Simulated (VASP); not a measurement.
Runs of VASP 6.6.1 on Si12Ni2H (an interface model). The cell holds a interface, 15 atoms: a = 3.867 Å, b = 3.867 Å, c = 30.625 Å, α = 90.00°, β = 90.00°, γ = 120.00°. The cell was built by a generator and needn't be a form met in nature.

| task | level | cell | k mesh | dipole correction | mesh quality | gap on the mesh (eV) | largest force (eV/Å) | work function (eV) |
| --- | --- | --- | --- | --- | --- | --- | --- | --- |
| work function | PBE | as given | 10 × 10 × 1 | yes | not flagged | none | 0.02 | 4.75 |
| work function | PBE | as given | 10 × 10 × 1 | no | not flagged | none | 0.02 | - |
| work function | PBE | as given | 3 × 3 × 1 | yes | coarse | none | (b) | 4.95 |
| relaxation of the atoms | PBE | atoms relaxed | 10 × 10 × 1 | yes | not flagged | none | 0.02 | - |
| work function | PBE+D3(BJ) | as given | 10 × 10 × 1 | yes | not flagged | none | (a) | 4.75 |
| work function | PBE | as given | 15 × 15 × 1 | yes | not flagged | none | 0.07 | 4.77 |

Alike in all rows: potentials or basis VASP PAW PBE potentials, release 64 (Si, Ni, H); no spin polarisation; cutoff (eV) 520; smearing methfessel-paxton 0.1 eV.

Problem. Estimate the missing entries.

Solution. (a) 0.11; (b) 0.59.

Caveats: some runs use coarse meshes.

A gap of «none» marks a metal or a gap under the smearing width.

Cost: 6 timed runs behind this needed 2.3 to 14 min of wall time each (median 3.9 min), on 4 MPI ranks of Intel Xeon Platinum 8488C (Sapphire Rapids). Among them: PBE relaxation, 14 min. Launch command: `mpirun -np 4 vasp_std > vasp.out`. The hosts were shared with other jobs, which can slow a run.
